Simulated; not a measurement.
**Y started on a Ga site and Y started on a Ga site, 5.90 Å apart on the ideal sites in spinel ZnGa2O4, 56 atoms, charge 0**

Level of theory: DFT, PBEsol, PAW, plane waves.

Command:

```sh
dft run in.yaml --threads 7 --pin off --max-ram 13300MiB --runs-dir r --events-out ev --progress --plain
```

The input less its lattice and atoms:

```yaml
crystal:
  symmetry: { detect: false }
kpoints:
  mp_grid: { grid: [1, 1, 1], shift: [0.25, 0.25, 0.25] }
hamiltonian:
  xc: pbesol
scf:
  occupations: { method: fermi_dirac, width: 0.01 }
relax:
  f_tol: 0.03
  max_steps: 80
  escape_saddle: false
  adjacent_minimum: "off"
output:
  forces: true
  eigenvalues: true
  populations: true
```

Start:

```
Zn Y O Ga
1.0
     8.34002    0.00000    0.00000
     0.00000    8.34002    0.00000
     0.00000    0.00000    8.34002
Zn Y O Ga
8 2 32 14
Direct
  0.87515 0.37587 0.37430
  0.37526 0.87493 0.37162
  0.38067 0.37583 0.87735
  0.12852 0.12951 0.12606
  0.87488 0.87373 0.87735
  0.62242 0.62817 0.12553
  0.62608 0.12635 0.62285
  0.12315 0.62868 0.62243
  0.50043 0.00238 0.99952
  0.50006 0.49992 0.50019
  0.51302 0.01064 0.24247
  0.73588 0.23573 0.23897
  0.51408 0.24016 0.00743
  0.74009 0.00780 0.00751
  0.00974 0.50840 0.23812
  0.23917 0.73458 0.24043
  0.01386 0.73877 0.01146
  0.23726 0.51162 0.01243
  0.01243 0.01425 0.73779
  0.23806 0.23620 0.74430
  0.01432 0.23644 0.50879
  0.24032 0.00824 0.50907
  0.25948 0.25668 0.25924
  0.49316 0.48832 0.26153
  0.48955 0.26028 0.49222
  0.25856 0.48955 0.48608
  0.50733 0.51121 0.73812
  0.73773 0.73940 0.73806
  0.50896 0.73852 0.51112
  0.73871 0.51352 0.51221
  0.76667 0.76399 0.26113
  0.98834 0.98542 0.26336
  0.98610 0.75912 0.49173
  0.76274 0.99112 0.48586
  0.76431 0.25847 0.75979
  0.98873 0.48867 0.76302
  0.98857 0.26205 0.98840
  0.76615 0.49107 0.99096
  0.26335 0.76118 0.76004
  0.48804 0.98862 0.76223
  0.48743 0.76225 0.98434
  0.26214 0.98277 0.98365
  0.75179 0.25054 0.99872
  0.74704 0.00455 0.24899
  0.00296 0.49868 0.99762
  0.25096 0.74938 0.99755
  0.99945 0.99917 0.50057
  0.24949 0.24642 0.49632
  0.25598 0.50046 0.25255
  0.50097 0.24911 0.24927
  0.75189 0.74645 0.50047
  0.24703 0.00086 0.74855
  0.75171 0.49824 0.74949
  0.00240 0.75145 0.25050
  0.00048 0.24516 0.75025
  0.49796 0.74991 0.74565
```

Steps:

```tsv
step	energy less the first (eV)	largest force component (eV/Å)
start	0.000	5.091
1	-4.853	0.606
2	-5.104	0.113
3	-5.111	0.004
```

A structure on the way, about -4.85 eV from the start:

```
Zn Y O Ga
1.0
     8.34002    0.00000    0.00000
     0.00000    8.34002    0.00000
     0.00000    0.00000    8.34002
Zn Y O Ga
8 2 32 14
Direct
  0.88097 0.37535 0.37253
  0.37192 0.87738 0.37535
  0.37607 0.37763 0.87836
  0.12486 0.13077 0.12796
  0.87849 0.87319 0.87617
  0.62599 0.62376 0.12213
  0.62911 0.12387 0.62240
  0.12031 0.62771 0.62244
  0.49939 0.00107 0.99943
  0.50031 0.49933 0.50020
  0.51873 0.01245 0.25929
  0.73946 0.23602 0.24029
  0.51852 0.25729 0.01191
  0.75869 0.01279 0.01441
  0.00746 0.51131 0.23556
  0.23800 0.73731 0.23914
  0.01073 0.73687 0.01079
  0.23457 0.51019 0.01031
  0.00977 0.01355 0.73604
  0.23820 0.23605 0.74159
  0.01157 0.23637 0.51049
  0.23622 0.00837 0.51017
  0.26210 0.25833 0.25879
  0.48490 0.48486 0.24252
  0.48366 0.24197 0.48876
  0.24030 0.48416 0.48069
  0.51514 0.51391 0.75619
  0.73875 0.74099 0.73867
  0.51577 0.75617 0.51338
  0.75890 0.51629 0.51539
  0.76372 0.76134 0.26150
  0.99265 0.98614 0.26330
  0.99006 0.76181 0.48908
  0.76542 0.99069 0.48977
  0.76362 0.26123 0.76090
  0.99188 0.48755 0.76289
  0.99057 0.26216 0.98825
  0.76673 0.49029 0.98996
  0.26159 0.75934 0.75808
  0.48355 0.98705 0.74432
  0.48212 0.74297 0.98423
  0.24107 0.98044 0.98324
  0.75605 0.25392 0.00045
  0.75388 0.00272 0.25507
  0.00175 0.49868 0.99750
  0.24523 0.74585 0.99586
  0.99913 0.00001 0.49952
  0.24486 0.24350 0.49593
  0.24773 0.50137 0.24711
  0.50294 0.24850 0.25017
  0.75716 0.75078 0.50132
  0.24362 0.99923 0.74694
  0.75732 0.50123 0.75274
  0.00044 0.75177 0.24846
  0.00066 0.24616 0.75050
  0.49839 0.75074 0.74713
```

End:

```
Zn Y O Ga
1.0
     8.34002    0.00000    0.00000
     0.00000    8.34002    0.00000
     0.00000    0.00000    8.34002
Zn Y O Ga
8 2 32 14
Direct
  0.88261 0.37670 0.37659
  0.37312 0.87675 0.37668
  0.37306 0.37674 0.87665
  0.11846 0.12264 0.12255
  0.88258 0.87670 0.87662
  0.62801 0.62256 0.12245
  0.62805 0.12254 0.62244
  0.11847 0.62261 0.62255
  0.50041 0.99976 0.99964
  0.50043 0.49967 0.49974
  0.51960 0.01418 0.25834
  0.74101 0.24302 0.24290
  0.51958 0.25848 0.01408
  0.76274 0.01845 0.01833
  0.00983 0.51192 0.23588
  0.24001 0.73752 0.23741
  0.00980 0.73596 0.01183
  0.23330 0.50839 0.00830
  0.00979 0.01192 0.73586
  0.23998 0.23753 0.73742
  0.00981 0.23597 0.51183
  0.23329 0.00836 0.50829
  0.26018 0.25628 0.25616
  0.48157 0.48523 0.24094
  0.48152 0.24093 0.48511
  0.23825 0.48083 0.48074
  0.51963 0.51418 0.75842
  0.74102 0.74302 0.74290
  0.51961 0.75840 0.51407
  0.76276 0.51843 0.51835
  0.76112 0.76179 0.26167
  0.99132 0.98734 0.26322
  0.99130 0.76329 0.48725
  0.76782 0.99090 0.49079
  0.76112 0.26180 0.76167
  0.99133 0.48734 0.76325
  0.99129 0.26331 0.98726
  0.76782 0.49092 0.99082
  0.26017 0.75628 0.75618
  0.48154 0.98522 0.74087
  0.48154 0.74100 0.98513
  0.23821 0.98084 0.98072
  0.75633 0.25552 0.00347
  0.75636 0.00359 0.25539
  0.00054 0.49963 0.99959
  0.24475 0.74376 0.99557
  0.00054 0.99963 0.49954
  0.24474 0.24374 0.49556
  0.24481 0.49572 0.24367
  0.50063 0.24973 0.24962
  0.75634 0.75548 0.50347
  0.24476 0.99570 0.74366
  0.75640 0.50362 0.75543
  0.00058 0.74963 0.24956
  0.00055 0.24963 0.74955
  0.50064 0.74972 0.74963
```

Self-consistency was reached.

Time: 44 s of wall time on 7 threads of a Neoverse-V2 processor, on a host shared with other runs; peak host memory 1.5 GiB.

(1) How much energy did the relaxation gain, and which atom moved most?

The one k point has no symmetry partners, which can distort the end along one axis.

## Answers

(1) 5.11 eV in 3 steps, from a start with small random displacements; atom 14 (O) moved 0.23 Å, the median atom 0.06 Å (drift of the whole cell removed).
